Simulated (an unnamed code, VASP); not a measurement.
# Si26C27 (V_Si): VASP beside the unnamed code

Aim: how closely do two programs agree when they are given the same cell, functional and k mesh? The cell is taken from a series of runs on this material, whose earlier steps may have relaxed, scaled, displaced or heated it; both programs get it as it stands.

Calculated with the unnamed code; plane waves, with VASP 6.6.1 beside it; r2SCAN.

### Step 1. Set-up

The cell holds 53 atoms: 26 Si and 27 C. Its edges and angles: a = 8.964 Å, b = 8.964 Å, c = 8.964 Å, α = 60.0°, β = 60.0°, γ = 60.0°. It derives from SiC (SiC (F-43m)). Nearest the centre at fractional (0.333, 0.667, 0.667): C41 at 1.88 Å, C43 at 1.88 Å, C44 at 1.88 Å, C35 at 1.95 Å, Si23 at 2.95 Å, Si25 at 2.95 Å, Si15 at 2.95 Å, Si17 at 2.95 Å.

As a file:

```
Si C
1.0
     0.00000    6.33884    6.33884
     6.33884    0.00000    6.33884
     6.33884    6.33884    0.00000
Si C
26 27
Direct
  0.00036 0.99999 0.99985
  0.00036 0.00003 0.33391
  0.00226 0.00061 0.66565
  0.00036 0.33405 0.99989
  0.99994 0.33376 0.33362
  0.00000 0.33368 0.66693
  0.00226 0.66579 0.00047
  0.00000 0.66707 0.33354
  0.00217 0.66582 0.66567
  0.33424 0.00006 0.99992
  0.33330 0.99750 0.33712
  0.33341 0.99693 0.66627
  0.33330 0.33726 0.99736
  0.33369 0.33362 0.33347
  0.33322 0.33749 0.66626
  0.33341 0.66642 0.99679
  0.33322 0.66640 0.33735
  0.66592 0.00041 0.00027
  0.66633 0.99997 0.33393
  0.66601 0.00035 0.66758
  0.66633 0.33407 0.99983
  0.66632 0.33413 0.33399
  0.66318 0.33826 0.66647
  0.66601 0.66772 0.00021
  0.66318 0.66661 0.33812
  0.66300 0.66675 0.66661
  0.08338 0.08370 0.08356
  0.08324 0.08448 0.41649
  0.08334 0.08438 0.75001
  0.08324 0.41664 0.08434
  0.08350 0.41703 0.41689
  0.08325 0.41666 0.75006
  0.08334 0.75015 0.08424
  0.08325 0.75021 0.41652
  0.06728 0.75569 0.75555
  0.41569 0.08455 0.08441
  0.41662 0.08452 0.41654
  0.41576 0.08455 0.74947
  0.41662 0.41668 0.08438
  0.41663 0.41674 0.41660
  0.41896 0.40994 0.75277
  0.41576 0.74961 0.08441
  0.41896 0.75291 0.40979
  0.41895 0.75247 0.75232
  0.75011 0.08368 0.08354
  0.75010 0.08373 0.41690
  0.74989 0.08488 0.74973
  0.75010 0.41704 0.08359
  0.75080 0.41681 0.41667
  0.75086 0.41683 0.75006
  0.74989 0.74987 0.08473
  0.75086 0.75020 0.41669
  0.75003 0.74989 0.74975
```

### Step 2. The unnamed code: single point, r2SCAN, pair 1

The unnamed code runs on its PAW soft_1 files.

A single point takes one fixed geometry, so differences don't come from the geometry; what else differs is listed under the comparison.

input.yaml reads:

```yaml
crystal:
  checkpoint: "../qm1_M1.relax.run"
  host: checkpoint
basis:
  ecutwfc: 500
  xc_grid: 2
hamiltonian:
  xc: r2scan
  pseudopotentials: { kind: paw, paw: { folder: soft_1 } }
kpoints:
  mp_grid: { grid: [2, 2, 2], shift: [0.5, 0.5, 0.5] }
scf:
  occupations: { method: fixed }
  max_iter: 80
output:
  forces: true
  eigenvalues: true
  charged_corrections: { defect_position: [0.333333, 0.666667, 0.666667] }
checkpoint:
  read: "../qm1_M1.relax.run"
  write: "../qm1_M1.point_neutral.run"
  compress: false
  write_wavefunctions: false
  write_every: 100000
```

Started as:

```bash
$ dft run input.yaml --threads 8 --pin off --max-ram 15073MiB --backend cpu --events-out ev --progress --plain --runs-dir out
```

Numbers of over 12 decimals in the logs are rounded to 6 here.

What it wrote:

```text
Warning: checkpoint.read: spin treatment differs: saved collinear, current unpolarized; the saved charge density seeds this run and the saved magnetisation is not carried: this deck is unpolarised; the saved density holds an absolute magnetisation of 2.7e0 μB; saved orbitals and DFT+U occupations are not carried; the saved kinetic-energy density and PAW projector densities are carried summed over spin
checkpoint.read: the saved state was converged at a total charge of -1 e, and this run's is 0 e: a saved density that it takes is scaled to its electron count
crystal.checkpoint: the structure is that of <dir>, a `relax` run, at its step 5: its result, under r2scan at a charge of -1 e; 53 atoms read, 0 with a starting moment; this deck's charge is 0 e; crystal.structure_sha256 for this input is
Engine: dft, aarch64-unknown-linux-gnu
Pseudopotentials: kind: paw
Pseudopotential: Si, paw, valence charge 4, recommended cutoff 500 eV (meta_gga), soft_1/Si.paw
Pseudopotential: C, paw, valence charge 4, recommended cutoff 500 eV (meta_gga), soft_1/C.paw
Functional definition: r2SCAN
  parameter k0 = 0.174
  parameter k1 = 0.065
  parameter a1 = 4.9479
  exchange = r2scan_x(k0 = k0, k1 = k1, a1 = a1)
  correlation = r2scan_c
Crystal: 53 atoms, lattice volume = 509.401 Å³
Basis set: ecut = 500 eV, 12939 PW (Γ), exchange–correlation on 144×144×144 points (8 copies of the dense FFT grid, shifted against one another)
Bands: 159, of which v1, the nominal top of the filled ones, is band 106 counted from 1 (105 counted from 0)
Symmetry: 1 space group operations
Space group: P1 (ITA 1), of the structure as read, at distance tolerance 8.0e-5 Å
k-points: 4 of 8 (time reversal used)
Non-local potential: Si, projectors of the file, l = 0: 2, l = 1: 2, l = 2: 1
Non-local potential: C, projectors of the file, l = 0: 2, l = 1: 2, l = 2: 1
PAW form: soft (Blöchl's): semilocal exchange-correlation on the pseudo side does not see the compensation charge
PAW frozen core: Si, regenerated for the run's functional (the file was generated under x = pbe(κ = 0.804, μ = 0.219515), c = pbe(β = 0.066725))
PAW frozen core: C, regenerated for the run's functional (the file was generated under x = pbe(κ = 0.804, μ = 0.219515), c = pbe(β = 0.066725))
PAW one-centre angular grid: Si, 302 points (default); XC on 160 Gauss nodes
PAW one-centre angular grid: C, 302 points (default); XC on 219 of its mesh's 2255 points in the sphere
Initial density: read from a saved state, or passed on in memory by an earlier SCF of this step, an earlier step, the calling program or the single point that the run made first
Initial wavefunctions: pseudopotential atomic-orbital guess
Functional: x = r2scan, c = r2scan; τ floored in thin density (d = 2e-4 eV/Å³)
iter 1 solved again at ethr=4.29e-4 eV; its pass at ethr=3.10e-3 eV (dr2=9.09e-1 eV) is discarded
SCF iter   1: F=—  HF=-23415.532064 eV  |F-HF|=—  |Δ(HF+E_count)|=         —  Δρ=8.48e-3  dr2=9.22e-1  dr2_τ=2.40e-2  ethr=4.29e-4  ⟨swp⟩=1.0  Hψ=3158  notcnv=0  defer=201
preconditioner: auto → Resta (q_TF=auto, 2.357 Å⁻¹)  ε∞=4.2  [insulator: Δε(μ)=0.220 eV  Ē_g=13.370 eV  n_scr=112 (ndim 8)  ℏωp=24.0 eV  f_vac=0.000  ε∞_Penn≈4.2]
SCF iter   2: F=—  HF=-23415.366935 eV  |F-HF|=—  |Δ(HF+E_count)|=   1.65e-1  Δρ=3.98e-3  dr2=1.24e-1  dr2_τ=1.66e-2  ethr=4.29e-4  ⟨swp⟩=3.0  Hψ=688  notcnv=0  defer=204
SCF iter   3: F=—  HF=-23415.350914 eV  |F-HF|=—  |Δ(HF+E_count)|=   1.60e-2  Δρ=2.21e-3  dr2=4.15e-2  dr2_τ=3.18e-3  ethr=5.85e-5  ⟨swp⟩=3.0  Hψ=815  notcnv=0  defer=60
automatic band count: iteration 3 solves 123 bands in place of 159: the levels show a gap, and the empty bands left out lie too high to hold charge; the band table lists the bands solved (type scf.n_extra_bands for more)
SCF iter   4: F=—  HF=-23415.344989 eV  |F-HF|=—  |Δ(HF+E_count)|=   5.93e-3  Δρ=9.53e-4  dr2=4.88e-3  dr2_τ=2.77e-4  ethr=1.96e-5  ⟨swp⟩=3.8  Hψ=780  notcnv=0  defer=60
SCF iter   5: F=—  HF=-23415.344297 eV  |F-HF|=—  |Δ(HF+E_count)|=   6.92e-4  Δρ=1.89e-4  dr2=1.86e-4  dr2_τ=2.34e-5  ethr=2.30e-6  ⟨swp⟩=2.0  Hψ=805  notcnv=0  defer=60
SCF iter   6: F=—  HF=-23415.344332 eV  |F-HF|=—  |Δ(HF+E_count)|=   3.50e-5  Δρ=7.48e-5  dr2=2.82e-5  dr2_τ=1.63e-6  ethr=8.77e-8  ⟨swp⟩=2.0  Hψ=862  notcnv=0  defer=60
SCF iter   7: F=—  HF=-23415.344612 eV  |F-HF|=—  |Δ(HF+E_count)|=   2.80e-4  Δρ=3.83e-5  dr2=1.42e-5  dr2_τ=1.04e-6  ethr=1.33e-8  ⟨swp⟩=2.2  Hψ=817  notcnv=0  defer=55
SCF iter   8: F=—  HF=-23415.344610 eV  |F-HF|=—  |Δ(HF+E_count)|=   1.56e-6  Δρ=8.56e-6  dr2=3.61e-7  dr2_τ=2.36e-8  ethr=6.68e-9  ⟨swp⟩=2.0  Hψ=791  notcnv=0  defer=55
SCF iter   9: F=-23415.344610 eV  HF=-23415.344610 eV  |F-HF|=9.25e-9  |Δ(HF+E_count)|=   1.51e-7  Δρ=2.37e-6  dr2=4.08e-8  dr2_τ=2.19e-9  ethr=4.72e-11  ⟨swp⟩=15.8  Hψ=2909  notcnv=0
SCF 1 converged in 9 iterations: F = -23415.344610 eV  dr2 = 4.08e-8
  greatest PAW one-centre occupation: 0.691 electrons in one spin orbital (limit 2), on the C atom at site 17 (counted from 0), in its partial waves of l = 0
SCF converged after 9 iterations
Free energy (F): -23415.344610 eV
Harris-Foulkes:  -23415.344610 eV  (|F-HF|=9.25e-9)
Internal energy: -23415.344610 eV  (E = F + TS)
E sigma→0 (E₀):  -23415.344610 eV
Fermi energy:    10.660083 eV
--- Per-component energies (eV) ---
  E_band       = 794.329571
  E_kinetic    = 3681.971736
  E_local      = -2559.985935  (includes V_loc(G=0)·N_el)
  E_nonlocal   = 1200.225245
  E_hartree    = 882.771550
  E_xc         = -2722.533859
  E_vxc        = -3179.566693  (∫ρ·V_xc dr)
  E_paw        = -16229.653625  (= ΣΔE_a)
  E_vpaw       = -261.904715  (= ΣTr[D̂ρ^β])
  E_aug_tail   = 0.000359  (compensation charges beyond the density's cutoff)
  E_vtau       = 148.047089  (kinetic-family band-sum trace: ∫τ·v_τ [+ j·A + Jᵃ·Aᵃ] dr)
  E_ewald      = -7665.483925
  E_core_change = -2.656155  (= ΣΔE_core)
  E_smearing   = -0.000000  (= −TS)
  E_closure    = 0.000000  (closes the sum)
  Σ components = -23415.344610   (vs F -23415.344610, Δ=0.00e0)
--- Forces (eV/Å), atoms counted from 1 ---
  atom   1  Si     0.07618094     0.00932705     0.00860180
  atom   2  C     -0.06207018     0.05838393     0.06068811
  atom   3  Si     0.00432958    -0.08168171     0.00783592
  atom   4  C     -0.08600576     0.06121777    -0.04806875
  atom   5  Si    -0.06137001     0.06213366     0.47271396
  atom   6  C     -0.05969883     0.07438691    -0.06304064
  atom   7  Si     0.00599913     0.00952250    -0.08240973
  atom   8  C     -0.08526150    -0.04688336     0.05961151
  atom   9  Si     0.03656317     0.09026371     0.09127006
  atom  10  C     -0.00361444    -0.00334582    -0.00268993
  atom  11  Si    -0.09077884    -0.03611073     0.08474902
  atom  12  C      0.05378444     0.08080712     0.06302631
  atom  13  Si    -0.05961146     0.47713748     0.06399629
  atom  14  C     -0.06143250    -0.06316006     0.07203570
  atom  15  Si    -0.08901243     0.08276809    -0.03881473
  atom  16  C      0.05743219     0.06311891     0.08291717
  atom  17  Si    -0.42896190     0.03649559     0.03644571
  atom  18  C     -0.01355223    -0.00272292     0.00252858
  atom  19  Si     0.15534773    -0.22025511    -0.22446849
  atom  20  C     -0.45135695     0.00183496     0.00222593
  atom  21  Si     0.79938482    -0.13900984     0.05462871
  atom  22  C     -0.11368412     0.09063411    -0.09707095
  atom  23  Si     0.18605633    -0.64568969     0.09782009
  atom  24  C     -0.01622895     0.36583083    -0.01972267
[...]
atom  46  Si    -0.16869027     0.16103671     0.72018378
  atom  47  C      0.09167653    -0.11565211    -0.10414376
  atom  48  Si    -0.19074439     0.17511544    -0.15774267
  atom  49  C      0.08031718    -0.40696075    -0.07584471
  atom  50  Si    -0.16855841     0.71915001     0.16577686
  atom  51  C      0.09051026    -0.10269703    -0.11692897
  atom  52  Si    -0.65499459     0.15039692     0.15376096
  atom  53  C      0.36473576    -0.10492880    -0.10347376
  max |Σ_I F_I| component: 4.34e-3 eV/Å
--- Band table (eV) ---
  k-point 0: bands = [... 102 lower, 9.4293, 9.9118, 9.9120, 10.6601, 11.0490, 11.0966, 13.2184, 13.2309, ... 13 higher]
  k-point 1: bands = [... 102 lower, 9.3964, 9.5443, 9.7926, 10.0590, 10.8963, 10.9977, 12.5391, 13.8404, ... 13 higher]
  k-point 2: bands = [... 102 lower, 9.3963, 9.5443, 9.7925, 10.0588, 10.8963, 10.9978, 12.5390, 13.8404, ... 13 higher]
  k-point 3: bands = [... 102 lower, 9.3957, 9.5479, 9.7994, 10.1078, 10.9071, 10.9577, 12.5378, 13.8454, ... 13 higher]
```

The job ended after 28 s (8 threads of Arm Neoverse N1, shared host; peak memory 2.3 GiB).

The column dr2 measures how far the density is from self-consistency, as an energy; F and HF (Harris–Foulkes) agree once it is small.

### Step 3. VASP: single point, r2SCAN, pair 1

The same cell, functional and mesh now go to VASP, with its own data sets.

Lines of VASP's logs that name or quote its potential files are left out.

INCAR reads:

```
SYSTEM = Si26C27
PREC = Accurate
ENCUT = 580
EDIFF = 1E-06
NELM = 120
ISMEAR = 0
SIGMA = 0.01
LREAL = Auto
ALGO = Normal
METAGGA = R2SCAN
LASPH = .TRUE.
NBANDS = 144
LORBIT = 11
LWAVE = .FALSE.
LCHARG = .FALSE.
ISIF = 2
ISYM = 0
GGA_COMPAT = .FALSE.
EFERMI = MIDGAP
LMIXTAU = .TRUE.
KPAR = 4
```

POSCAR reads:

```
Si26C27
1.0
    0.0000000000      6.3388420664      6.3388420664
    6.3388420664      0.0000000000      6.3388420664
    6.3388420664      6.3388420664      0.0000000000
Si C
26 27
Direct
    0.0003649871      0.9999930342      0.9998515080
    0.0003564860      0.0000306660      0.3339127908
    0.0022638874      0.0006080625      0.6656475456
    0.0003564860      0.3340543170      0.9998891398
    0.9999373059      0.3337628425      0.3336213163
    0.0000033422      0.3336808256      0.6669281666
    0.0022638874      0.6657890718      0.0004665363
    0.0000033422      0.6670696928      0.3335392994
    0.0021692525      0.6658160204      0.6656744941
    0.3342416897      0.0000606638      0.9999191376
    0.3332979306      0.9975020906      0.3371198930
    0.3334111982      0.9969314521      0.6662747614
    0.3332979306      0.3372614191      0.9973605644
    0.3336927207      0.3336157538      0.3334742276
    0.3332214544      0.3374887768      0.6662577962
    0.3334111982      0.6664162875      0.9967899259
    0.3332214544      0.6663993224      0.3373472507
    0.6659181635      0.0004082517      0.0002667255
    0.6663278913      0.9999714981      0.3339311364
    0.6660141895      0.0003531416      0.6675815635
    0.6663278913      0.3340726626      0.9998299719
    0.6663151806      0.3341339268      0.3339924006
    0.6631832486      0.3382649287      0.6664652162
    0.6660141895      0.6677230897      0.0002116154
    0.6631832486      0.6666067423      0.3381234025
    0.6629999985      0.6667514582      0.6666099321
    0.0833812632      0.0837039982      0.0835624720
    0.0832407046      0.0844840056      0.4164948402
    0.0833390925      0.0843824441      0.7500088114
    0.0832407046      0.4166363664      0.0843424794
    0.0835038240      0.4170283779      0.4168868517
    0.0832459312      0.4166577717      0.7500635134
    0.0833390925      0.7501503377      0.0842409179
    0.0832459312      0.7502050396      0.4165162455
    0.0672781876      0.7556915782      0.7555500520
    0.4156866375      0.0845539442      0.0844124180
    0.4166210596      0.0845169985      0.4165418866
    0.4157614729      0.0845543668      0.7494728442
    0.4166210596      0.4166834128      0.0843754724
    0.4166283393      0.4167447530      0.4166032268
    0.4189648580      0.4099350846      0.7527701898
    0.4157614729      0.7496143704      0.0844128407
    0.4189648580      0.7529117160      0.4097935584
    0.4189530600      0.7524659604      0.7523244343
    0.7501118899      0.0836808412      0.0835393150
    0.7501042526      0.0837273722      0.4168981395
    0.7498887921      0.0848750290      0.7497290160
    0.7501042526      0.4170396657      0.0835858461
    0.7508024715      0.4168146725      0.4166731464
    0.7508639944      0.4168315178      0.7500559013
    0.7498887921      0.7498705422      0.0847335028
    0.7508639944      0.7501974275      0.4166899917
    0.7500346060      0.7498866781      0.7497451519
```

KPOINTS reads:

```
Points of the shifted mesh
8
Reciprocal
 0.2500000000  0.2500000000  0.2500000000 1
 0.2500000000  0.2500000000  0.7500000000 1
 0.2500000000  0.7500000000  0.2500000000 1
 0.2500000000  0.7500000000  0.7500000000 1
 0.7500000000  0.2500000000  0.2500000000 1
 0.7500000000  0.2500000000  0.7500000000 1
 0.7500000000  0.7500000000  0.2500000000 1
 0.7500000000  0.7500000000  0.7500000000 1
```

PAW data sets: Si and C (PBE family, release 64).

Started as:

```bash
$ mpirun -np 8 vasp_std
```

What it wrote:

```text
[banner, memory and clock lines left out]
running    8 mpi-ranks, on    1 nodes
[...]
|                                                                             |
|           W    W    AA    RRRRR   N    N  II  N    N   GGGG   !!!           |
|           W    W   A  A   R    R  NN   N  II  NN   N  G    G  !!!           |
|           W    W  A    A  R    R  N N  N  II  N N  N  G       !!!           |
|           W WW W  AAAAAA  RRRRR   N  N N  II  N  N N  G  GGG   !            |
|           WW  WW  A    A  R   R   N   NN  II  N   NN  G    G                |
|           W    W  A    A  R    R  N    N  II  N    N   GGGG   !!!           |
|                                                                             |
|     For optimal performance we recommend to set                             |
|       NCORE = 2 up to number-of-cores-per-socket                            |
|     NCORE specifies how many cores store one orbital (NPAR=cpu/NCORE).      |
|     This setting can greatly improve the performance of VASP for DFT.       |
[...]
|               ----> ADVICE to this user running VASP <----                  |
|                                                                             |
|     You enforced a specific xc type in the INCAR file but a different       |
|     [... a line on the potential file left out ...]
|     I HOPE YOU KNOW WHAT YOU ARE DOING!                                     |
|                                                                             |

 LDA part: xc-table for (None), standard interpolation
 POSCAR, INCAR and KPOINTS ok, starting setup
[...]
entering main loop
       N       E                     dE             d eps       ncg     rms          rms(c)
DAV:   1     0.623095914290E+03    0.62310E+03   -0.10932E+05  2304   0.152E+03
DAV:   2    -0.506104286817E+03   -0.11292E+04   -0.10702E+04  2808   0.261E+02
DAV:   3    -0.581739364884E+03   -0.75635E+02   -0.74598E+02  2752   0.629E+01
DAV:   4    -0.583315648211E+03   -0.15763E+01   -0.15695E+01  2768   0.996E+00
[...]
DAV:  20    -0.501677238088E+03   -0.13965E-03   -0.87244E-05  2472   0.287E-02    0.372E-02
DAV:  21    -0.501677239753E+03   -0.16648E-05   -0.97264E-06  2688   0.103E-02    0.180E-02
DAV:  22    -0.501677238753E+03    0.99962E-06   -0.74883E-07  1344   0.300E-03
   1 F= -.50167724E+03 E0= -.50167724E+03  d E =-.206211E-62
```

OUTCAR, selected parts (step 3):

```text
  Total       74.2367558     74.0925981     74.0917928     -0.0710849      0.5069354     -0.0719658
  in kB      233.4908021    233.0373949    233.0348618     -0.2235776      1.5944224     -0.2263480
  external PRESSURE =     233.1876863 kB  Pullay stress =       0.0000000 kB

 POSITION                                       TOTAL-FORCE (eV/Angst)
 -----------------------------------------------------------------------------------
     12.67670      6.34021      6.34111         0.075086      0.010411      0.009814
      2.11681      2.11888      0.00245         0.006242     -0.080876      0.007990
      4.22329      4.23379      0.01820        -0.066433      0.064192      0.472957
      8.45566      6.34040      2.11978         0.005445      0.008439     -0.081150
      4.23044      8.45322      8.45411         0.035771      0.089972      0.088877
      6.34270      4.22757      2.11517        -0.089894     -0.036726      0.084892
      4.22329      0.01731      4.23468        -0.066209      0.473325      0.063709
      6.34270      2.11427      4.22847        -0.089115      0.085136     -0.036841
      8.44011      4.23336      4.23425        -0.428719      0.038803      0.038651
      6.33871      8.45703      2.11909         0.155957     -0.221769     -0.221556
      8.45996      4.24967      8.43573         0.799241     -0.137639      0.051895
     10.54280      6.33685      8.43283         0.180958     -0.646784      0.096164
      8.45996      8.43483      4.25057         0.799860      0.051797     -0.137078
      4.22858      4.22907      4.22996         0.093454     -0.094507     -0.094408
[...]
-----------------------------------------------------------------------------------
    total drift:                               -0.010526     -0.003863     -0.008218

  FREE ENERGIE OF THE ION-ELECTRON SYSTEM (eV)
  ---------------------------------------------------
  free  energy   TOTEN  =      -501.6772387534 eV

  energy  without entropy=     -501.6772387534  energy(sigma->0) =     -501.67723875

[... 1 further part left out ...]
```

The run ends at a pressure of 23.32 GPa, with forces up to 0.81 eV/Å.

### Step 4. Side by side

Known differences besides the potentials themselves: VASP keeps PBE cores, the unnamed code makes them for the functional; fixed occupations in the unnamed code, narrow Gaussian smearing in VASP; the cutoff is 500 eV in the unnamed code and 580 eV in VASP (PREC = Accurate, projectors in real space). Total energies have different zeros and are not compared.

The two programs side by side:

```csv
quantity,unnamed code,VASP,difference
gap on the k mesh (eV),0.236,0.236,+0.001
```

Forces on 10 of the 53 atoms, those with the largest forces and the largest differences (eV/Å; atoms numbered as in POSCAR):

```csv
atom,"unnamed code x, y, z","VASP x, y, z"
Si11,"0.799, -0.139, 0.055","0.799, -0.138, 0.052"
Si13,"0.806, 0.057, -0.138","0.800, 0.052, -0.137"
Si15,"-0.127, -0.672, -0.202","-0.127, -0.672, -0.198"
Si17,"-0.125, -0.200, -0.673","-0.127, -0.198, -0.671"
Si23,"-0.169, 0.161, 0.720","-0.166, 0.161, 0.717"
Si25,"-0.169, 0.719, 0.166","-0.167, 0.718, 0.161"
Si26,"-0.655, 0.150, 0.154","-0.654, 0.150, 0.149"
C41,"-0.101, 0.021, -0.085","-0.109, 0.031, -0.094"
C43,"-0.098, -0.085, 0.023","-0.109, -0.094, 0.030"
C44,"0.182, 0.149, 0.145","0.192, 0.156, 0.156"
```

The forces differ by 3.2 meV/Å r.m.s., which is 1.5 % of the r.m.s. force of 0.217 eV/Å (both taken over all components). A gap on the mesh is an upper bound, since the band edges may lie between its points.

(Part 1 of 2 ends here.)

[Lines on the potential files, build, host, timing and source positions are cut from VASP's logs without a mark.]

[Logs are printed without paths, hosts, clocks, repeated set-up lines and the standing remarks that a program may print on its own settings, such as how far it seeks lower states.]

[Hosts, paths, dates, database ids (printed as entryN), source tags and the programs' standing remarks are cut or masked in the printed files.]

[VASP runs that did not converge can be left out without a line of their own.]
